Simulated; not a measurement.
## LDA, PBE, PBEsol and r²SCAN on YbN

```
Yb N
1.0
     0.00000    2.40047    2.40047
     2.40047    0.00000    2.40047
     2.40047    2.40047    0.00000
Yb N
1 1
Direct
  0.00000 0.00000 0.00000
  0.50000 0.50000 0.50000
```

Atoms are numbered in the order listed.

The structure comes from a relaxation in the same program, started in the rocksalt type, and has space group Fm-3m. Whether it is a known phase or the ground state wasn't checked.

Where the f shell is localised, expect the real compound to differ from this run without U.

Spin–orbit coupling is left out, though it moves levels of the heavy atoms by tenths of an eV or more.

One fixed cell is solved with several functionals by all-electron LAPW, scalar-relativistically. A positive pressure means that the functional wants a larger cell.

Sampling and basis: a Γ-centred 14×14×14 k mesh, Fermi–Dirac smearing of 0.08 eV, basis error target 0.25 meV/atom, no spin polarisation.

One of the runs gave P (GPa) = -11.20, lowest level at Γ above −25 eV, from the valence-band top or, without a gap, the Fermi level (eV) = -22.53. Which setting was it?
A. PBEsol
B. PBE
C. LDA
D. r²SCAN

C. The full set:
```json
{"setting": "PBE", "P (GPa)": "0.03", "lowest level at Γ above −25 eV, from the valence-band top or, without a gap, the Fermi level (eV)": "-22.60"}
{"setting": "LDA", "P (GPa)": "-11.20", "lowest level at Γ above −25 eV, from the valence-band top or, without a gap, the Fermi level (eV)": "-22.53"}
{"setting": "PBEsol", "P (GPa)": "-6.43", "lowest level at Γ above −25 eV, from the valence-band top or, without a gap, the Fermi level (eV)": "-22.55"}
{"setting": "r²SCAN", "P (GPa)": "-3.00", "lowest level at Γ above −25 eV, from the valence-band top or, without a gap, the Fermi level (eV)": "-23.57"}
```

Time and hardware: 4 timed runs behind this (inputs of 2 atoms) took 50 to 64 s of wall time each, on one thread of Arm Neoverse V2 (where recorded). Some hosts were shared with other jobs. The program was a development build.
